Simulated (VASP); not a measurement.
Here is a VASP 6.6.1 calculation.

Contents of INCAR:

```
  ALGO = Normal
  EDIFF = 1E-7
  ENCUT = 520
  GGA = PS
  ISIF = 2
  ISMEAR = 0
  LASPH = True
  LCHARG = True
  LELF = True
  LREAL = False
  LVHAR = True
  LWAVE = False
  NBANDS = 28
  NELM = 100
  PREC = Accurate
  SIGMA = 0.1
```

File KPOINTS:

```
k-points
0
Gamma
  6 6 4
```

POSCAR

```
Pt
1.0
    2.6505953947     -1.7518407881      0.0000000000
    2.6505953947      1.7518407881      0.0000000000
    0.0000000000      0.0000000000      7.1461951648
Pt
4
Direct
    0.8500000000      0.1500000000      0.1170000000
    0.6500000000      0.3500000000      0.6170000000
    0.1500000000      0.8500000000      0.8830000000
    0.3500000000      0.6500000000      0.3830000000
```

Potentials or basis: VASP PAW PBE potentials, release 64 (Pt).

The run is started by

```sh
$ cat potpaw_PBE.64/Pt/POTCAR > POTCAR
$ mpirun -np 1 vasp_std > vasp.out
```

Question: What does it give for the band gap on the k mesh?

Answer: None (metal or under the smearing width).

Question: Estimate the pressure.

Answer: 50.8 GPa.

Question: Estimate the largest force.

Answer: 17.608 eV/Å.

Stress tensor (GPa, compression positive):
```
-20.41   0.00   0.00
  0.00  47.58   0.00
  0.00   0.00 125.15
```

Caveat: the pressure on the cell as given is tens of GPa; the PAW data sets were made with another functional, which shifts forces and pressure a little. Spin-orbit coupling is left out, which matters for the levels of Pt.

Time and hardware: the PBEsol single point behind this (4 atoms in its input) took 20 s of wall time on one MPI rank of Intel Xeon 6975P-C (Granite Rapids). The host was shared, so the time is rough.
